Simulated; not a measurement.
All numbers below come from DFT PBE, scalar-relativistic, plane waves, PAW. Several structures of TaO₅ were relaxed, and the powder pattern of one of them was computed from 10° to 70° in 2θ (λ = 1.5406 Å; lines under 1 % are left out).

Cu Kα1 powder pattern (kinematic, no thermal factors).
| 2θ (°) | relative intensity |
| --- | --- |
| 16.19 | 100 |
| 24.39 | 18 |
| 32.72 | 8 |
| 34.89 | 36 |
| 35.87 | 39 |
| 38.69 | 49 |
| 41.23 | 6 |
| 43.03 | 44 |
| 48.58 | 22 |
| 49.99 | 3 |
| 55.09 | 28 |
| 59.07 | 3 |
| 62.41 | 9 |
| 62.56 | 11 |
| 63.20 | 10 |
| 65.10 | 14 |
| 68.19 | 7 |
| 68.58 | 2 |

Problem. Which structure gives it?
A. Space group P6/mmm (No. 191), hexagonal, a = 3.664 Å, c = 5.246 Å. Ta is surrounded by 6 O at 2.12 Å; O on a site of symmetry mmm has 4 O at 1.83 Å; O on a site of symmetry -6m2 is surrounded by 3 O at 2.12 Å and 3 Ta at 2.12 Å.
B. Space group P-6m2 (No. 187), hexagonal, a = 2.967 Å, c = 10.938 Å. Ta has 6 O at 2.08 Å and 6 Ta at 2.97 Å; around O on a site of symmetry 3m lie 3 Ta at 2.08 Å and 1 O at 2.37 Å; O on a second site of symmetry 3m has 4 O at 1.98–2.00 Å (long against covalent radii, as for large ions); 1 more site not described.
C. Space group P4/mmm (No. 123), tetragonal, a = 4.712 Å, c = 3.686 Å. Ta has 2 O at 1.84 Å and 8 O at 2.99 Å; around O on a site of symmetry mmm lie 2 O at 2.36 Å and 4 O at 2.66 Å (long against covalent radii, as for large ions); O on a site of symmetry 4/mmm is surrounded by 2 Ta at 1.84 Å and 4 O at 2.36 Å; 1 more site not described.

Solution. B. Its strongest line, at 2θ = 16.19°, has d = λ/(2 sin θ) = 5.469 Å and is the (0 0 2) reflection of the conventional P-6m2 cell with a = 2.967 Å, c = 10.938 Å. The others have their strongest lines at 33.0° (A); 18.8° (C).

The cells needn't be stable.
